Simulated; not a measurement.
Molecular dynamics of BN

input.yaml

```yaml
accuracy: low
crystal:
  lattice:
    - [7.53, 0.0, 0.0]
    - [-3.765, 6.521171, 0.0]
    - [0.0, 0.0, 11.0]
  atoms:
    - { symbol: B, position: [0.0, 0.0, 0.0909091] }
    - { symbol: "N", position: [0.22222222, 0.11111111, 0.0909091] }
    - { symbol: B, position: [1.0e-08, 0.33333334, 0.0909091] }
    - { symbol: "N", position: [0.22222223, 0.44444445, 0.0909091] }
    - { symbol: B, position: [1.0e-08, 0.66666668, 0.0909091] }
    - { symbol: "N", position: [0.22222223, 0.7777778, 0.0909091] }
    - { symbol: B, position: [0.33333333, 0.0, 0.0909091] }
    - { symbol: "N", position: [0.55555555, 0.11111111, 0.0909091] }
    - { symbol: B, position: [0.33333333, 0.33333334, 0.0909091] }
    - { symbol: "N", position: [0.55555555, 0.44444445, 0.0909091] }
    - { symbol: B, position: [0.33333334, 0.66666668, 0.0909091] }
    - { symbol: "N", position: [0.55555556, 0.7777778, 0.0909091] }
    - { symbol: B, position: [0.66666665, 0.0, 0.0909091] }
    - { symbol: "N", position: [0.88888887, 0.11111111, 0.0909091] }
    - { symbol: B, position: [0.66666666, 0.33333334, 0.0909091] }
    - { symbol: "N", position: [0.88888888, 0.44444445, 0.0909091] }
    - { symbol: B, position: [0.66666667, 0.66666668, 0.0909091] }
    - { symbol: "N", position: [0.88888889, 0.7777778, 0.0909091] }
basis:
  ecutwfc: 420.0
kpoints:
  mp_grid: { grid: [2, 2, 1] }
hamiltonian:
  xc: pbe
scf:
  occupations: { method: fermi_dirac, width: 0.05 }
  lower_state_search: "off"
md:
  timestep: 1
  n_steps: 190
  ensemble: nvt_langevin
  temperature: 500.0
  initial_velocities: maxwell_boltzmann
  seed: 311675
  friction: 0.02
```

Launched with:

```bash
$ dft run input.yaml --threads 1 --pin off --max-ram 3072MiB --backend cpu --events-out ev --progress --plain --runs-dir out
```

It starts from a relaxed structure.

Output, in part (step lines):

```
md step     0: t =     0.00 fs  T =   472.2 K  F+E_penalty+E_count = -4881.84474642 eV  E_kin = 1.098710 eV  (7 SCF iters)
md step     1: t =     1.00 fs  T =   444.5 K  F+E_penalty+E_count = -4881.81087662 eV  E_kin = 1.034314 eV  (7 SCF iters)
md step     2: t =     2.00 fs  T =   381.5 K  F+E_penalty+E_count = -4881.71985905 eV  E_kin = 0.887663 eV  (7 SCF iters)
md step     3: t =     3.00 fs  T =   372.9 K  F+E_penalty+E_count = -4881.58488451 eV  E_kin = 0.867726 eV  (7 SCF iters)
md step     4: t =     4.00 fs  T =   340.9 K  F+E_penalty+E_count = -4881.42026832 eV  E_kin = 0.793238 eV  (7 SCF iters)
md step     5: t =     5.00 fs  T =   254.3 K  F+E_penalty+E_count = -4881.25540205 eV  E_kin = 0.591591 eV  (5 SCF iters)
md step     6: t =     6.00 fs  T =   217.1 K  F+E_penalty+E_count = -4881.11528621 eV  E_kin = 0.505075 eV  (5 SCF iters)
md step     7: t =     7.00 fs  T =   183.6 K  F+E_penalty+E_count = -4881.02332052 eV  E_kin = 0.427159 eV  (6 SCF iters)
[... lines left out ...]
md step   189: t =   189.00 fs  T =   473.8 K  F+E_penalty+E_count = -4880.97680804 eV  E_kin = 1.102385 eV  (6 SCF iters)
md step   190: t =   190.00 fs  T =   462.9 K  F+E_penalty+E_count = -4880.90243984 eV  E_kin = 1.077062 eV  (7 SCF iters)
```

The steps, from the saved trajectory:

| time (fs) | T (K) | potential energy less start (eV) |
| --- | --- | --- |
| 0.0 | 472 | 0.000 |
| 6.0 | 217 | 0.729 |
| 12.0 | 286 | 0.692 |
| 18.0 | 344 | 0.803 |
| 24.0 | 448 | 0.726 |
| 30.0 | 350 | 1.052 |
| 36.0 | 433 | 0.906 |
| 42.0 | 443 | 0.895 |
| 48.0 | 364 | 1.180 |
| 54.0 | 514 | 0.770 |
| 60.0 | 359 | 1.102 |
| 66.0 | 477 | 0.961 |
| 72.0 | 588 | 0.549 |
| 78.0 | 427 | 1.018 |
| 84.0 | 439 | 1.042 |
| 90.0 | 478 | 0.875 |
| 96.0 | 378 | 0.864 |
| 102.0 | 340 | 0.994 |
| 108.0 | 409 | 0.791 |
| 114.0 | 418 | 0.708 |
| 120.0 | 386 | 0.902 |
| 126.0 | 377 | 0.924 |
| 132.0 | 410 | 0.916 |
| 138.0 | 407 | 0.883 |
| 144.0 | 448 | 0.886 |
| 150.0 | 557 | 0.939 |
| 156.0 | 412 | 1.320 |
| 162.0 | 550 | 0.810 |
| 168.0 | 473 | 1.079 |
| 174.0 | 507 | 0.866 |
| 180.0 | 506 | 1.011 |
| 186.0 | 487 | 0.842 |

All steps were run. The mean temperature of the second half is 12 % below the set value. A run of 0.19 ps of so small a system gives no equilibrium averages. Limits of this set-up: slab without dipole correction, low accuracy level.

Mean squared displacements from the first frame to the last, about the centre of mass: B 0.01 Å², N 0.01 Å².

Last frame:

```xyz
18
Lattice="7.5300 0.0000 0.0000 -3.7650 6.5212 0.0000 0.0000 0.0000 11.0000" Properties=species:S:1:pos:R:3
B 0.037 0.004 1.194
N 1.258 0.734 1.295
B -1.285 2.148 1.188
N -0.014 2.882 1.133
B -2.521 4.271 1.266
N -1.289 5.027 1.201
B 2.460 -0.053 1.217
N 3.772 0.673 0.927
B 1.196 2.206 1.274
N 2.502 2.878 1.280
B -0.059 4.316 1.088
N 1.201 5.049 1.080
B 5.003 0.018 1.039
N 6.245 0.743 1.177
B 3.736 2.130 1.107
N 4.967 2.806 1.156
B 2.514 4.320 1.107
N 3.761 5.004 1.156
```

Time of the run: 17 min on 1 thread of Arm Neoverse V1 (shared host), peak memory 0.67 GiB.
